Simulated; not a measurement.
**Single run: BaMn2Ge2**

Input:

```yaml
crystal:
  lattice:
    - [0.0, 4.392958, 0.0]
    - [4.392958, 0.0, 0.0]
    - [2.196479, 2.196479, -5.126716]
  atoms:
    - { symbol: Ge, position: [0.38, 0.38, 0.24] }
    - { symbol: Ge, position: [0.62, 0.62, 0.76] }
    - { symbol: Mn, position: [0.75, 0.25, 0.5] }
    - { symbol: Mn, position: [0.25, 0.75, 0.5] }
    - { symbol: Ba, position: [0.0, 0.0, 0.0] }
  symmetry: { tolerance: 0.0003 }
kpoints:
  mp_grid: { grid: [5, 5, 5], shift: [0.5, 0.5, 0.5] }
magnetization:
  spin_polarized: false
scf:
  occupations: { method: fermi_dirac }
hamiltonian:
  pseudopotentials: { kind: paw }
  xc: r2scan
  hubbard: { sites: [{ species: Mn, l: d, u_eff: 2.0 }], double_counting: amf }
basis:
  ecutwfc: 500
output:
  forces: true
  stress: true
  eigenvalues: true
  write_density: true
  write_potential: true
  elf: true
  volumetric_format: npy
```

Run with:

```bash
dft run input.yaml --threads 1 --pin off --max-ram 2560MiB --backend cpu --events-out ev --progress --plain --runs-dir out
```

Origin of the cell: a known structure type with other elements, at an estimated volume, so it need not be a known compound.

The smearing width isn't typed, so it takes its default of 0.1 eV.

Output (shortened):

```
Warning: crystal.symmetry: narrowed to the stabiliser of the k-point mesh — unitary ops 16 → 8; excluded 8 operations that carry a point of the 5×5×5 mesh (shift [0.5, 0.5, 0.5]) off the mesh […]
Ge: projections on atomic orbitals take those of the free atom [Ar] 3d10 4s2 4p2, of charge +0.00 (hamiltonian.pseudopotentials.projection_atoms); the dataset's partial waves leave at most 1. […]
Mn: projections on atomic orbitals take those of the free atom [Ne] 3s2 3p6 3d5 4s2, of charge +0.00 (hamiltonian.pseudopotentials.projection_atoms); the dataset's partial waves leave at most […]
Ba: projections on atomic orbitals take those of the free atom [Kr 4d10] 5s2 5p6 6s2, of charge +0.00 (hamiltonian.pseudopotentials.projection_atoms); the dataset's partial waves leave at mos […]
Pseudopotentials: kind: paw
Pseudopotential: Ge, paw, valence charge 14, recommended cutoff 500 eV (meta_gga), Ge.paw
Pseudopotential: Mn, paw, valence charge 15, recommended cutoff 500 eV (meta_gga), Mn.paw
Pseudopotential: Ba, paw, valence charge 10, recommended cutoff 500 eV (meta_gga), Ba.paw
Functional definition: r2SCAN
  exchange = r2scan_x(k0 = k0, k1 = k1, a1 = a1)
  correlation = r2scan_c
[… 14 lines left out …]
Initial density: superposition of atomic densities (chi_scale 0.1, normalization cell, long waves kept (reshape's long-wave potential 0.00 eV rms))
Functional: x = r2scan, c = r2scan; τ floored in thin density (d = 2e-4 eV/Å³)
SCF iter   1: F=—  HF=-22377.929273 eV  Δρ=1.09e-1  dr2=1.79e1  dr2_τ=3.20e-1
SCF iter   2: F=—  HF=-22378.722799 eV  Δρ=1.53e-1  dr2=2.19e1  dr2_τ=2.41e-1
SCF iter   3: F=—  HF=-22376.735247 eV  Δρ=4.07e-2  dr2=1.38e0  dr2_τ=5.94e-2
SCF iter   4: F=—  HF=-22376.752907 eV  Δρ=2.62e-2  dr2=6.00e-1  dr2_τ=6.53e-3
SCF iter   5: F=—  HF=-22376.809308 eV  Δρ=1.50e-2  dr2=9.14e-2  dr2_τ=1.48e-3
SCF iter   6: F=—  HF=-22376.963875 eV  Δρ=8.99e-3  dr2=2.10e-2  dr2_τ=7.69e-4
SCF iter   7: F=—  HF=-22377.019862 eV  Δρ=6.87e-3  dr2=5.27e-2  dr2_τ=5.82e-4
SCF iter   8: F=—  HF=-22377.017862 eV  Δρ=5.02e-3  dr2=2.86e-2  dr2_τ=2.51e-4
SCF iter   9: F=—  HF=-22377.015628 eV  Δρ=1.40e-3  dr2=2.56e-3  dr2_τ=2.17e-5
SCF iter  10: F=—  HF=-22377.015389 eV  Δρ=7.12e-4  dr2=3.24e-4  dr2_τ=6.21e-6
SCF iter  11: F=—  HF=-22377.015433 eV  Δρ=2.04e-4  dr2=1.44e-5  dr2_τ=1.27e-6
SCF iter  12: F=—  HF=-22377.015453 eV  Δρ=5.64e-5  dr2=2.07e-6  dr2_τ=1.29e-7
SCF iter  13: F=—  HF=-22377.015456 eV  Δρ=3.71e-5  dr2=4.40e-7  dr2_τ=1.65e-8
SCF iter  14: F=—  HF=-22377.015458 eV  Δρ=3.35e-5  dr2=4.46e-7  dr2_τ=1.31e-8
SCF iter  15: F=—  HF=-22377.015462 eV  Δρ=2.43e-5  dr2=4.41e-7  dr2_τ=8.05e-9
SCF iter  16: F=—  HF=-22377.015463 eV  Δρ=1.52e-5  dr2=2.28e-7  dr2_τ=1.91e-9
SCF iter  17: F=-22377.015464 eV  HF=-22377.015464 eV  Δρ=2.30e-6  dr2=3.77e-9  dr2_τ=1.29e-10
SCF 1 converged in 17 iterations: F = -22377.015464 eV  dr2 = 3.77e-9
SCF converged after 17 iterations
Free energy (F): -22377.015464 eV
Harris-Foulkes:  -22377.015464 eV  (|F-HF|=1.58e-9)
Internal energy: -22376.851373 eV  (E = F + TS)
E sigma→0 (E₀):  -22376.933418 eV
Entropy (-TS):   -0.164091 eV (-32.818 meV/atom)
Fermi energy:    12.039002 eV
--- Per-component energies (eV) ---
  E_band       = -792.463568
  E_kinetic    = 1005.596673
  E_local      = -9643.182240  (includes V_loc(G=0)·N_el)
  E_nonlocal   = 1384.968613
  E_hartree    = 4175.197111
  E_xc         = -515.100623
  E_vxc        = -606.232874  (∫ρ·V_xc dr)
  E_hubbard    = -1.097592  (on-site DFT+U / exact-exchange correction)
  E_vhub       = -2.195200  (the Hubbard potential's part of the band-sum identity)
  E_paw        = -11941.415866  (= ΣΔE_a)
  E_vpaw       = -1318.277351  (= ΣTr[D̂ρ^β])
  E_aug_tail   = 0.000023  (compensation charges beyond the density's cutoff)
  E_vtau       = 36.468757  (kinetic-family band-sum trace: ∫τ·v_τ [+ j·A + Jᵃ·Aᵃ] dr)
  E_ewald      = -6839.150270
  E_core_change = -2.667202  (= ΣΔE_core)
  E_smearing   = -0.164091  (= −TS)
  Σ components = -22377.015464   (vs F -22377.015464, Δ=0.00e0)
DFT+U double counting: amf (around mean field; hamiltonian.hubbard.double_counting)
--- Forces (eV/Å), atoms counted from 1 ---
  atom   1  Ge     0.000000     0.000000    -2.351638
  atom   2  Ge     0.000000     0.000000     2.351638
  atom   3  Mn     0.000000    -0.000000     0.000000
  atom   4  Mn     0.000000    -0.000000     0.000000
  atom   5  Ba    -0.000000    -0.000000     0.000000
  max |Σ_I F_I| component: 3.47e-18 eV/Å
--- Stress (GPa, compression-positive) ---
       -6.908991      -0.027584       0.000000
       -0.027584      -6.908991       0.000000
        0.000000       0.000000       5.541107
  P = ⅓ Tr σ = -2.7590 GPa (-27.590 kbar)
Occupation matrices written to <dir>
```

Caveats: no spin polarisation, so a magnetic state may lie lower; the k mesh is coarse if the cell is a metal; the k mesh keeps only part of the crystal's symmetry.

Time: 18 s of wall time on 1 CPU thread(s) of a shared host, from the program's own first density.
